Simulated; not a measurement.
Input

```yaml
crystal:
  lattice:
    - [-1.6864009901, 1.6864009901, 1.6864009901]
    - [1.6864009901, -1.6864009901, 1.6864009901]
    - [1.6864009901, 1.6864009901, -1.6864009901]
  atoms:
    - { symbol: Ga, position: [0.0, 0.0, 0.0] }
hamiltonian:
  xc: pbe
  pseudopotentials:
    kind: paw_fr
    paw:
      Ga: "pseudopotentials/Ga.paw"
basis:
  ecutwfc: 420
  fft_grid_basis: typed
kpoints:
  mp_grid: { grid: [13, 13, 13], shift: [0, 0, 0] }
magnetization:
  noncollinear: true
  spin_orbit: true
scf:
  occupations: { method: fermi_dirac, width: 0.1 }
```

Output

```
Engine: dft, x86_64-unknown-linux-gnu
Pseudopotentials: kind: paw_fr
Pseudopotential: Ga, paw_fr, valence charge 13, recommended cutoff 420 eV (normal) 
Functional definition: PBE
  parameter kappa = 0.804
  parameter beta = 0.06672455060314922
  exchange = pbe_x(kappa = kappa, mu = beta*pi^2/3)
  correlation = pbe_c(beta = beta)
non-collinear run that drives no moment, with spin-orbit: no starting moment large enough to seed its density (crystal.atoms[].spin), no starting occupations that ask for one, no magnetisation constraint and no magnetic field, so the semilocal B_xc is pinned to zero
Crystal: 1 atoms, lattice volume = 19.184 Å³
Basis set: ecut = 420 eV, 369 PW (Γ)
Bands: 22, of which v1, the nominal top of the filled ones, is band 13 counted from 1 (12 counted from 0)
Symmetry: 48 space group operations + 48 with time reversal
Magnetic group: BNS 229.141 (UNI 1643), of the structure as read, at distance tolerance 2.7e-5 Å
k-points: 84 of 2197
Projection manifold: j_resolved (fully-relativistic pseudo-atomic orbitals)
Non-local potential: Ga, projectors of the file, l = 0: 2, l = 1: 4, l = 2: 6, l = 3: 2
PAW form: soft (Blöchl's): semilocal exchange-correlation on the pseudo side does not see the compensation charge
PAW one-centre angular grid: Ga, 590 points (default); XC on 64 Gauss nodes
Initial density: superposition of atomic densities (chi_scale 0.1, normalization cell)
Initial wavefunctions: pseudopotential atomic-orbital guess
Functional: x = pbe(κ = 0.804, μ = 0.2195149727645171), c = pbe(β = 0.06672455060314922)
SCF iter   1: F=—  HF=-3783.095943 eV  |F-HF|=—  |Δ(HF+E_count)|=         —  Δρ=1.76e-2  dr2=5.79e-2  dr2_m=0.00e0 (ungated)  ethr=3.10e-3  |M|=0.00e0 ∫|m|=0.00e0 μB  |m|>n=0.0e0 m-floor=0.0e0 τ_xc=0.0e0  β_m=0.30  ⟨swp⟩=7.1  Hψ=5940  notcnv=0  defer=6
SCF iter   2: F=—  HF=-3783.077552 eV  |F-HF|=—  |Δ(HF+E_count)|=   1.84e-2  Δρ=1.20e-2  dr2=2.42e-2  dr2_m=0.00e0 (ungated)  ethr=4.45e-4  |M|=0.00e0 ∫|m|=0.00e0 μB  |m|>n=0.0e0 m-floor=0.0e0 τ_xc=0.0e0  β_m=0.55  ⟨swp⟩=2.0  Hψ=1492  notcnv=0  defer=250
SCF iter   3: F=—  HF=-3783.070833 eV  |F-HF|=—  |Δ(HF+E_count)|=   6.72e-3  Δρ=4.46e-3  dr2=1.28e-3  dr2_m=0.00e0 (ungated)  ethr=1.86e-4  |M|=0.00e0 ∫|m|=0.00e0 μB  |m|>n=0.0e0 m-floor=0.0e0 τ_xc=0.0e0  β_m=0.77  ⟨swp⟩=2.1  Hψ=1561  notcnv=0  defer=250
SCF iter   4: F=—  HF=-3783.071216 eV  |F-HF|=—  |Δ(HF+E_count)|=   3.83e-4  Δρ=2.24e-3  dr2=6.78e-4  dr2_m=0.00e0 (ungated)  ethr=9.83e-6  |M|=0.00e0 ∫|m|=0.00e0 μB  |m|>n=0.0e0 m-floor=0.0e0 τ_xc=0.0e0  β_m=0.68  ⟨swp⟩=2.0  Hψ=1595  notcnv=0  defer=250
SCF iter   5: F=—  HF=-3783.070585 eV  |F-HF|=—  |Δ(HF+E_count)|=   6.31e-4  Δρ=6.69e-4  dr2=3.52e-5  dr2_m=0.00e0 (ungated)  ethr=5.22e-6  |M|=0.00e0 ∫|m|=0.00e0 μB  |m|>n=0.0e0 m-floor=0.0e0 τ_xc=0.0e0  β_m=0.75  ⟨swp⟩=2.0  Hψ=1347  notcnv=0  defer=250
SCF iter   6: F=—  HF=-3783.070587 eV  |F-HF|=—  |Δ(HF+E_count)|=   1.55e-6  Δρ=2.35e-4  dr2=4.53e-6  dr2_m=0.00e0 (ungated)  ethr=2.71e-7  |M|=0.00e0 ∫|m|=0.00e0 μB  |m|>n=0.0e0 m-floor=0.0e0 τ_xc=0.0e0  β_m=0.88  ⟨swp⟩=1.5  Hψ=1004  notcnv=0  defer=250
SCF iter   7: F=—  HF=-3783.070586 eV  |F-HF|=—  |Δ(HF+E_count)|=   7.76e-7  Δρ=3.60e-5  dr2=1.07e-7  dr2_m=0.00e0 (ungated)  ethr=3.49e-8  |M|=0.00e0 ∫|m|=0.00e0 μB  |m|>n=0.0e0 m-floor=0.0e0 τ_xc=0.0e0  β_m=0.86  ⟨swp⟩=2.4  Hψ=1312  notcnv=0  defer=250
SCF iter   8: F=-3783.070586 eV  HF=-3783.070586 eV  |F-HF|=1.84e-10  |Δ(HF+E_count)|=   1.11e-8  Δρ=2.79e-6  dr2=6.13e-10  dr2_m=0.00e0 (ungated)  ethr=7.69e-10  |M|=0.00e0 ∫|m|=0.00e0 μB  |m|>n=0.0e0 m-floor=0.0e0 τ_xc=0.0e0  ⟨swp⟩=2.5  Hψ=1925  notcnv=0
SCF 1 converged in 8 iterations: F = -3783.070586 eV  dr2 = 6.13e-10
SCF converged after 8 iterations
Magnetization: |M| = 0.0000 μB,  M = (+0.0000, +0.0000, +0.0000) μB
Absolute magnetization: 0.0000 μB (∫|m|)
  site 0: m = (+0.0000, +0.0000, +0.0000) μB, |m| = 0.0000 μB  (R = 1.20 Å)
Free energy (F): -3783.070586 eV
Harris-Foulkes:  -3783.070586 eV  (|F-HF|=1.84e-10)
Internal energy: -3783.058016 eV  (E = F + TS)
E sigma→0 (E₀):  -3783.064301 eV
Entropy (-TS):   -0.012569 eV (-12.569 meV/atom)
Fermi energy:    9.514826 eV
--- Per-component energies (eV) ---
  E_band       = -37.599610
  E_kinetic    = 114.444067
  E_local      = -1792.923599  (includes V_loc(G=0)·N_el)
  E_nonlocal   = 422.083338
  E_hartree    = 841.041674
  E_xc         = -69.384733
  E_vxc        = -58.092386  (∫ρ·V_xc dr)
  E_paw        = -1985.430921  (= ΣΔE_a)
  E_vpaw       = -405.192864  (= ΣTr[D̂ρ^β])
  E_aug_tail   = -0.000141  (compensation charges beyond the density's cutoff)
  E_ewald      = -1312.887702
  E_smearing   = -0.012569  (= −TS)
  E_closure    = -0.000000  (closes the sum)
  Σ components = -3783.070586   (vs F -3783.070586, Δ=0.00e0)
```

Cost: the run behind this needed 11 s on one thread (processor not recorded). The program was a development build.
